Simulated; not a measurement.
Level of theory: DFT PBE, scalar-relativistic, plane waves, PAW, and for the lanthanide a 4f-in-core norm-conserving potential. Several structures of SmTa₃Cl₂ were relaxed, and the powder pattern of one of them was computed from 10° to 70° in 2θ (λ = 1.5406 Å; lines under 1 % are left out).

Cu Kα1 powder pattern (kinematic, no thermal factors).
2θ (°) (relative intensity): 12.65 (85), 23.65 (22), 25.46 (6), 28.28 (3), 31.09 (100), 32.52 (29), 38.42 (61), 38.60 (9), 40.42 (57), 42.52 (20), 43.80 (17), 47.37 (7), 48.38 (4), 48.54 (23), 52.30 (2), 52.81 (15), 56.51 (6), 57.13 (12), 58.50 (19), 60.12 (8), 60.52 (9), 61.12 (13), 63.99 (1), 64.82 (2), 66.86 (5), 67.74 (22), 68.11 (4), 68.55 (3)

Task: Which structure gives it?
A.

```cif
data_structure
_symmetry_space_group_name_H-M 'P4mm'
_symmetry_Int_Tables_number 99
_cell_length_a 4.4590
_cell_length_b 4.4590
_cell_length_c 6.9911
_cell_angle_alpha 90.000
_cell_angle_beta 90.000
_cell_angle_gamma 90.000
_cell_volume 139.00
loop_
_atom_site_label
_atom_site_type_symbol
_atom_site_symmetry_multiplicity
_atom_site_Wyckoff_symbol
_atom_site_fract_x
_atom_site_fract_y
_atom_site_fract_z
_atom_site_occupancy
Sm1 Sm 1 b 0.50000 0.50000 0.47206 1
Ta1 Ta 1 a 0.00000 0.00000 0.63886 1
Ta2 Ta 2 c 0.50000 0.00000 0.84810 1
Cl1 Cl 2 c 0.50000 0.00000 0.20705 1
```

B.

```cif
data_structure
_symmetry_space_group_name_H-M 'P-3m1'
_symmetry_Int_Tables_number 164
_cell_length_a 4.8676
_cell_length_b 4.8676
_cell_length_c 6.5126
_cell_angle_alpha 90.000
_cell_angle_beta 90.000
_cell_angle_gamma 120.000
_cell_volume 133.63
loop_
_atom_site_label
_atom_site_type_symbol
_atom_site_symmetry_multiplicity
_atom_site_Wyckoff_symbol
_atom_site_fract_x
_atom_site_fract_y
_atom_site_fract_z
_atom_site_occupancy
Sm1 Sm 1 a 0.00000 0.00000 0.00000 1
Ta1 Ta 2 d 0.33333 0.66667 0.55593 1
Ta2 Ta 1 b 0.00000 0.00000 0.50000 1
Cl1 Cl 2 d 0.33333 0.66667 0.93244 1
```

C.

```cif
data_structure
_symmetry_space_group_name_H-M 'P3m1'
_symmetry_Int_Tables_number 156
_cell_length_a 4.8366
_cell_length_b 4.8366
_cell_length_c 6.6966
_cell_angle_alpha 90.000
_cell_angle_beta 90.000
_cell_angle_gamma 120.000
_cell_volume 135.66
loop_
_atom_site_label
_atom_site_type_symbol
_atom_site_symmetry_multiplicity
_atom_site_Wyckoff_symbol
_atom_site_fract_x
_atom_site_fract_y
_atom_site_fract_z
_atom_site_occupancy
Sm1 Sm 1 a 0.00000 0.00000 0.94671 1
Ta1 Ta 1 b 0.33333 0.66667 0.57633 1
Ta2 Ta 1 c 0.66667 0.33333 0.46152 1
Ta3 Ta 1 a 0.00000 0.00000 0.48420 1
Cl1 Cl 1 b 0.33333 0.66667 0.94098 1
Cl2 Cl 1 c 0.66667 0.33333 0.09025 1
```

Result: A. Its strongest line, at 2θ = 31.09°, has d = λ/(2 sin θ) = 2.874 Å and is the (1 1 1) reflection of the conventional P4mm cell with a = 4.459 Å, c = 6.991 Å. The others have their strongest lines at 36.9° (B); 37.1° (C).

The cells needn't be stable.

The lanthanide is trivalent by construction, without f bands, f moments or other valences.
